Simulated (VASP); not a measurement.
A run of VASP 6.6.1 is set up as follows.

The input INCAR:

```
  PREC = Accurate
  ENCUT = 520
  EDIFF = 1E-6
  ISMEAR = 1
  SIGMA = 0.1
  LREAL = False
  LASPH = True
  NELM = 120
  ALGO = Fast
  ISIF = 2
  LWAVE = False
  LCHARG = False
  LDIPOL = True
  IDIPOL = 3
  DIPOL = 0.5 0.5 0.500
  GGA = PE
  IBRION = 2
  NSW = 90
  EDIFFG = -0.02
  KPAR = 2
```

The input KPOINTS:

```
regular mesh
0
Gamma
  11 11 1
```

Contents of POSCAR:

```
VN
1.0
    2.9124880100      0.0000000000      0.0000000000
    0.0000000000      2.9124880100      0.0000000000
    0.0000000000      0.0000000000     26.8333183600
V N
4 4
Selective dynamics
Direct
    0.0000000000      0.0000000000      0.3848759600  F F F
    0.5000000000      0.5000000000      0.4616253200  T T T
    0.0000000000      0.0000000000      0.5383746800  T T T
    0.5000000000      0.5000000000      0.6151240400  T T T
    0.5000000000      0.5000000000      0.3848759600  F F F
    0.0000000000      0.0000000000      0.4616253200  T T T
    0.5000000000      0.5000000000      0.5383746800  T T T
    0.0000000000      0.0000000000      0.6151240400  T T T
```

Potentials or basis: VASP PAW PBE potentials, release 64 (V_sv, N).

The run is started by

```console
$ cat potpaw_PBE.64/V_sv/POTCAR potpaw_PBE.64/N/POTCAR > POTCAR
$ mpirun -np 2 vasp_std > vasp.out
```

Problem. Estimate the band gap on the k mesh.

Solution. None (metal or under the smearing width).

Problem. What does it give for the energy gained by relaxing?

Solution. 47.0 meV/atom.

Final structure:
```
V N
1.0
     2.91249    0.00000    0.00000
     0.00000    2.91249    0.00000
     0.00000    0.00000   26.83332
V N
4 4
Direct
  0.00000 0.00000 0.38488
  0.50000 0.50000 0.45858
  0.00000 0.00000 0.53914
  0.50000 0.50000 0.60867
  0.50000 0.50000 0.38488
  0.00000 0.00000 0.45855
  0.50000 0.50000 0.53741
  0.00000 0.00000 0.61812
```

Caveat: the run has no spin polarisation. With open d or f shells a metallic result of PBE can be an artefact of self-interaction; +U or a hybrid may open a gap.

Run time: the PBE relaxation behind this (8 atoms in its input) took 15 min on 2 MPI ranks of Intel Xeon 6975P-C (Granite Rapids). The host was shared with other jobs, which can slow a run.
